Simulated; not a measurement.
Level of theory: DFT, PBE, scalar-relativistic, no spin polarisation; plane waves to 420 eV with PAW datasets, Γ-centred 10×10×10 mesh, 0.05 eV Gaussian smearing. The datasets are the program's generated set soft_2.

A compound XPd2Ge2 has these computed properties.

```
Space group                                           : I4/mmm (No. 139)
Conventional cell                                     : a = 4.336 Å, b = 4.336 Å, c = 10.229 Å, α = 90.00°, β = 90.00°, γ = 90.00°
Volume                                                : 19.24 Å³/atom
Band gap                                              : zero (metallic)
Density of states at the Fermi level                  : 0.47 states/(eV·atom)
Bader charges                                         : X 1.75; Pd -0.63; Ge -0.24 e
f electrons (orthogonalised atomic orbitals)          : X 0.51
Formation energy from the elements (0 K, uncorrected) : -0.80 eV/atom
Bulk modulus (Birch–Murnaghan)                        : 127 GPa
Pressure derivative B0′                               : 4.9
```

Sites: X on 2a, Pd on 4d, Ge on 4e.

Question: Which element is X?
A. Pa
B. Ac
C. Ra
D. Th

Answer: D. X is Th, so the compound is ThPd2Ge2.

The start was a prototype's sites filled with these elements; the Crystallography Open Database holds the compound in this structure.

Scalar-relativistic only: spin–orbit splittings of the heavy atoms' levels are missing.

Wall-clock times with 5 atoms in the input, where recorded: PBE fixed-volume relaxation (7 runs), 26 to 28 s each; PBE single point, 44 s. They ran on 4 threads of Arm Neoverse V1. Launch command: `dft run input.yaml --threads 4 --pin off --max-ram 8192MiB --backend cpu --events-out ev --progress --plain --runs-dir out`. Each time covers all that its run computed. The hosts were shared, and the program was a development build.
